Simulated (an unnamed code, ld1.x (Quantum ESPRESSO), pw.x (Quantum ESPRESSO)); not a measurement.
**Equation-of-state test of one TM potential (chromium)**

ld1.x (Quantum ESPRESSO) 7.5 input, shortened:

```
&input
   title='Cr', zed=24., rel=1, dft='PW', iswitch=3,
   config='[Ar] 3d5 4s1 4p0'
 /
 &inputp
   pseudotype=2, tm=.true., lloc=0,
   nlcc=.true., new_core_ps=.true., rcore=1.25
 /
3
4P  2  1   0.00   0.00  4.05  4.05  0.0
3D  3  2   5.00   0.00  1.30  1.30  0.0
4S  1  0   1.00   0.00  2.80  2.80  0.0
 &test
   configts(1)='3d5 4s1 4p0'
 /
```

Crystal test: sc Cr in pw.x 7.5, no spin, 14³ k-points, Fermi–Dirac smearing 0.01 Ry, cutoffs 170/680 Ry. The lattice is a test structure that the element need not adopt, and mesh and smearing are coarse. Spin polarisation and strong correlation are left out, which matters for this element.

pw.x input:

```
&control
  calculation='scf', prefix='x', pseudo_dir='./', outdir='./tmp', tstress=.true., disk_io='none'
/
&system
  ibrav=0, nat=1, ntyp=1, ecutwfc=170, ecutrho=680, nbnd=10,
  occupations='smearing', smearing='fd', degauss=0.01
/
&electrons
  conv_thr=1e-09, mixing_beta=0.4, electron_maxstep=70
/
ATOMIC_SPECIES
Cr 1.0 Cr.UPF
CELL_PARAMETERS angstrom
  2.28809221 0.00000000 0.00000000
  0.00000000 2.28809221 0.00000000
  0.00000000 0.00000000 2.28809221
ATOMIC_POSITIONS crystal
Cr 0.0000 0.0000 0.0000
K_POINTS automatic
14 14 14 0 0 0
```

```bash
pw.x < Cr.scf.in > Cr.scf.out
```

**Question.** How does the run end?

**Answer.** It converges; the pressure is 13.35 GPa against -1.37 GPa from all-electron LAPW. The largest radius (4.05 bohr) exceeds half the bond length (2.16 bohr), so the spheres overlap, which is one possible source of error among others. This is a poor potential for the solid. Atomic configuration tests: 4 of 9 tests not solved or not reliable. The log shows:

```
     number of electrons       =         6.00
     number of Kohn-Sham states=           10
     kinetic-energy cutoff     =     170.0000  Ry
     charge density cutoff     =     680.0000  Ry
     scf convergence threshold =      1.0E-09
     Exchange-correlation= PW
     number of k points=   120  Fermi-Dirac smearing, width (Ry)=  0.0100
     iteration #  1     ecut=   170.00 Ry     beta= 0.40
     total energy              =     -37.35225991 Ry
     estimated scf accuracy    <       0.18195094 Ry
     iteration #  2     ecut=   170.00 Ry     beta= 0.40
     total energy              =     -37.38594023 Ry
     estimated scf accuracy    <       0.00280629 Ry
     iteration #  3     ecut=   170.00 Ry     beta= 0.40
     total energy              =     -37.38590751 Ry
     estimated scf accuracy    <       0.00086165 Ry
     iteration #  4     ecut=   170.00 Ry     beta= 0.40
     total energy              =     -37.38592517 Ry
     estimated scf accuracy    <       0.00000049 Ry
     iteration #  5     ecut=   170.00 Ry     beta= 0.40
     total energy              =     -37.38592558 Ry
     estimated scf accuracy    <       0.00000014 Ry
     iteration #  6     ecut=   170.00 Ry     beta= 0.40
     total energy              =     -37.38592557 Ry
     estimated scf accuracy    <       0.00000008 Ry
     iteration #  7     ecut=   170.00 Ry     beta= 0.40
     the Fermi energy is    12.5953 ev
!    total energy              =     -37.38592558 Ry
     estimated scf accuracy    <          5.2E-10 Ry
     smearing contrib. (-TS)   =      -0.00553756 Ry
     The total energy is F=E-TS. E is the sum of the following terms:
     one-electron contribution =       8.67795059 Ry
     hartree contribution      =       2.56577588 Ry
     xc contribution           =     -25.00111812 Ry
     ewald contribution        =     -23.62299638 Ry
     convergence has been achieved in   7 iterations
          total   stress  (Ry/bohr**3)                   (kbar)     P=      133.48
     Message from routine punch:
     Nothing written, as per user request (disk_io='none')
```

One of the runs behind this took 2.1 s (wall time) on one thread of Arm Neoverse N1. The host was shared, so the time is rough.
